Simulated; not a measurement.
**SiO2: relaxed-ion elastic tensor**

The calculation used DFT PBE, scalar-relativistic, plane waves, PAW. Plane waves to 420 eV; Γ-centred k mesh 4×8×6; fixed occupations. No spin polarisation.

Equilibrium structure at this level:
```
Si O
1.0
     8.76592    0.00000    0.00000
     0.00000    2.69319    0.00000
     0.00000    0.00000    4.42537
Si O
4 8
Direct
  0.63538 0.25000 0.04146
  0.86462 0.75000 0.54146
  0.13538 0.25000 0.45854
  0.36462 0.75000 0.95854
  0.77436 0.25000 0.33879
  0.72564 0.75000 0.83879
  0.27436 0.25000 0.16121
  0.22564 0.75000 0.66121
  0.46598 0.25000 0.79009
  0.03402 0.75000 0.29009
  0.96598 0.25000 0.70991
  0.53402 0.75000 0.20991
```

The cell was found from a structure generator's guess, not taken from experiment.

(1) Give the relaxed-ion elastic constants (GPa, Voigt order xx yy zz yz xz xy, on the Cartesian axes of the cell above).

(2) Is the crystal stable against homogeneous strain?

(3) And the moduli of a polycrystal (Hill averages)?

Results:

(1)
```
336.7 125.6 124.0   0.0   0.0   0.0
125.6 577.7  84.8   0.0   0.0   0.0
124.2  84.9 228.0   0.0   0.0   0.0
  0.0   0.0   0.0 124.9   0.0   0.0
  0.0   0.0   0.0   0.0 120.1   0.0
  0.0   0.0   0.0   0.0   0.0 199.3
```

(2) Yes: the least eigenvalue of the tensor is 120.1 GPa.

(3) B = 190 GPa, G = 133 GPa, E = 324 GPa, ν = 0.22.

Time and hardware: the PBE elastic-constant run behind this (12 atoms in its input) took 24 min of wall time on one thread of Arm Neoverse V1, with a peak memory of 0.6 GiB. The command was `dft run input.yaml --threads 1 --pin off --max-ram 2560MiB --backend cpu --events-out ev --progress --plain --runs-dir out`. The host was shared, and the program was a development build.
